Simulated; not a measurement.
The elements of this relaxed trial crystal are hidden behind letters.

```
lattice vectors (Å)
   2.7657    0.0000    0.0000
  -1.3828    2.3952    0.0000
   0.0000    0.0000   10.4810
fractional positions
X 0.6667 0.3333 0.5000
Z 0.6667 0.3333 0.0000
Z 0.6667 0.3333 0.2512
Z 0.6667 0.3333 0.7488
Q 0.3333 0.6667 0.1258
Q 0.3333 0.6667 0.3775
Q 0.3333 0.6667 0.6225
Q 0.3333 0.6667 0.8742
```

All numbers below come from DFT PBE, scalar-relativistic, plane waves, PAW. Plane waves to 420 eV, an 18×18×4 mesh through Γ for the 8-atom cell and 0.10 eV Gaussian smearing; no spin polarisation.

| Quantity | Value |
| --- | --- |
| Space group | P-6m2 (No. 187) |
| Conventional cell | a = 2.766 Å, c = 10.481 Å |
| Volume per atom | 8.68 Å³ |
| Density | 5.64 g/cm³ |
| Energy over the elements | −0.99 eV/atom |
| Gap on the 18×18×4 mesh of the 8-atom cell | 0 eV (the bands overlap slightly) |

Energies are uncorrected and count from the elements' standard states at the same level.

Task: X is a p-block element of period 3, Z is a d-block element of period 4 and Q is a p-block element of period 2. Which elements are they?

Result: X = Al, Z = V, Q = N, so the formula is AlV3N4. Density times volume gives a mean mass of 5.64 × 8.68/1.6605 = 29.5 u per atom, and this set has 29.5 u. Around Al lie 6 N at 2.05 Å and 2 V at 2.61 Å; around V on a site of symmetry -6m2 lie 6 N at 2.07 Å and 8 V at 2.63–2.77 Å; N on its first site has 6 V at 2.07 Å; 2 more sites not described. Other sets within the hints have nearly the same mass, so mass alone doesn't settle it; this one was computed.

The zero gap may come from the functional, which often closes small gaps, or the cell may be a true semimetal. Trial moments died out on the coarse mesh, so the last step has no spin; another magnetic start might hold. Symmetry constrained the relaxation, so the result can be a saddle point.

Wall time of the runs with 8 atoms in the input, where recorded: PBE single point, 48 s; PBE cell relaxation (2 runs), 3.8 to 4.2 min each. They ran on one thread of Intel Xeon at 2.5 GHz (Skylake/Cascade Lake). Launch command: `dft run input.yaml --threads 1 --pin off --max-ram 2560MiB --backend cpu --events-out ev --progress --plain --runs-dir out`. The times give a sense of scale, and aren't a controlled comparison. The hosts were shared, so the times are rough. The program was a development build.
